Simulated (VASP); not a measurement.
Here is a VASP 6.6.1 calculation.

The input INCAR:

```
SYSTEM = WSeS
PREC = Accurate
ENCUT = 600
EDIFF = 1E-6
ISMEAR = 0
SIGMA = 0.03
LREAL = .False.
LASPH = .True.
NELM = 120
ALGO = Normal
ISIF = 3
LWAVE = .False.
LCHARG = .False.
METAGGA = R2SCAN
LMIXTAU = .True.
LUSE_VDW = .True.
IVDW_NL = 2
BPARAM = 11.95
CPARAM = 0.0093
IBRION = 2
NSW = 40
EDIFFG = -0.005
LATTICE_CONSTRAINTS = .TRUE. .TRUE. .FALSE.
KPAR = 4
```

KPOINTS

```
regular mesh
0
Gamma
  12 12 1
  0 0 0
```

The input POSCAR:

```
WSeS
1.0
    3.2400000000      0.0000000000      0.0000000000
   -1.6200000000      2.8059223100      0.0000000000
    0.0000000000      0.0000000000     19.2000000000
S W Se
1 1 1
Direct
    0.6666670000      0.3333330000      0.4166666700
    0.3333330000      0.6666670000      0.4963541700
    0.6666670000      0.3333330000      0.5833333300
```

Potentials or basis: VASP PAW PBE potentials, release 64 (S, W_sv, Se).

Launch:

```console
$ cat potpaw_PBE.64/S/POTCAR potpaw_PBE.64/W_sv/POTCAR potpaw_PBE.64/Se/POTCAR > POTCAR
$ mpirun -np 4 vasp_std > vasp.out
```

Question: What does it give for the band gap on the k mesh?

Answer: 1.84 eV, direct.

Question: Predict the relaxed cell.

Answer: a = 3.238 Å, b = 3.238 Å, c = 19.200 Å, α = 90.00°, β = 90.00°, γ = 120.00°.

Final structure:
```xyz
3
Lattice="3.2375 0.0000 0.0000 -1.6188 2.8038 0.0000 0.0000 0.0000 19.2000" Properties=species:S:1:pos:R:3 pbc="T T T"
S     1.6188    0.9346    7.9900
W     0.0000    1.8692    9.5197
Se    1.6188    0.9346   11.2203
```

Caveat: spin-orbit coupling is left out, which moves the levels of the heavy elements. r2SCAN opens gaps a little over a GGA but as a rule still falls short of measured ones.

The VASP run behind this (3 atoms in its input) took 44 min of wall time on 4 MPI ranks of Intel Xeon Platinum 8488C (Sapphire Rapids). The host was shared with other jobs, which can slow a run.
